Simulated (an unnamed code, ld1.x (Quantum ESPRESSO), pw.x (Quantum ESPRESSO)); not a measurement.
# From atom to crystal: TM potential for tungsten (W)

| Property | Result |
| --- | --- |
| Element | W |
| Generator | ld1.x (Quantum ESPRESSO) 7.5 |
| Type | norm-conserving Troullier–Martins (Kleinman–Bylander form) |
| Functional | PBE |
| Relativity | scalar-relativistic |
| Frozen core | [Xe] 4f14 |
| Valence charge | 6 |
| Reference configuration | 5d4 6s2 6p0 |
| Partial waves | 6p (bound, empty): rc 4.00 bohr; 5d (bound): rc 1.70 bohr; 6s (bound): rc 1.95 bohr |
| Local potential | the s channel |
| Core correction | none |

Atomic tests: cutoffs needed: 30 Ry and 60 Ry (the cutoffs (Ry, on a coarse ladder) from which the occupation-weighted sum of valence levels, in a spherical-Bessel basis at the reference potential, stays within 10 and 1 mRy of its value at 400 Ry); ghost test: no extra level below or beside the all-electron valence levels (p, d, s, f tested) (spherical-Bessel basis up to 400 Ry, 20 bohr box); largest excitation error: +117 meV (all-electron minus pseudo) for 5d4 6s0 6p0, out of 7 test configurations.

Crystal test: bcc W in pw.x 7.5, no spin, 14³ k-points, Fermi–Dirac smearing 0.01 Ry, cutoffs 75/300 Ry. The reference is all-electron LAPW (unnamed code) with the same functional, mesh and smearing; V0 and B0 come from Birch–Murnaghan fits to the pressures at five volumes. Errors are pseudo minus all-electron; Δ is the rms difference of the E(V) curves that follow from these fits, minima aligned, over ±6 % about the mean V0. Mesh and smearing are coarse, so the numbers serve the comparison and aren't converged zero-temperature values; the lattice is a test structure that the element need not adopt.

All-electron: a0 = 3.184 Å (V0 = 16.15 Å³/atom), B0 = 300.6 GPa.

Question: How far does the potential miss the all-electron equation of state?

Answer: mean pressure error (GPa): +9.04; a0 (Å): 3.216; a0 error (%): +0.99; B0 error (%): -4.5; Δ (meV/atom): 30.9. The largest radius (4.00 bohr) exceeds half the bond length (2.60 bohr), so the spheres overlap, which is one possible source of error among others. This is a poor potential for the solid. The logarithmic derivative shows an extra or strongly shifted pseudo pole above the reference energy (s near 1.15 Ry).

| V (Å³/atom) | P all-electron (GPa) | P pseudo (GPa) |
| --- | --- | --- |
| 15.323 | 17.51 | 27.76 |
| 15.727 | 8.35 | 17.95 |
| 16.130 | 0.30 | 9.29 |
| 16.533 | -6.79 | 1.66 |
| 16.936 | -13.02 | -5.08 |

Question: At the middle volume, how do free energy and pressure move when the wave cutoff is lowered (ecutrho kept at four times it)?

Answer:

```json
{"cutoff (Ry)": "34", "shift of F (meV/atom)": "+36.4", "shift of P (GPa)": "-0.53"}
{"cutoff (Ry)": "45", "shift of F (meV/atom)": "+23.8", "shift of P (GPa)": "-0.18"}
{"cutoff (Ry)": "60", "shift of F (meV/atom)": "+2.5", "shift of P (GPa)": "-0.17"}
```

The run at the middle volume (104 k-points, 10 iterations) took about 15 s on one core of a shared host (Neoverse-V2, 32 threads, 247 GiB, load 13).
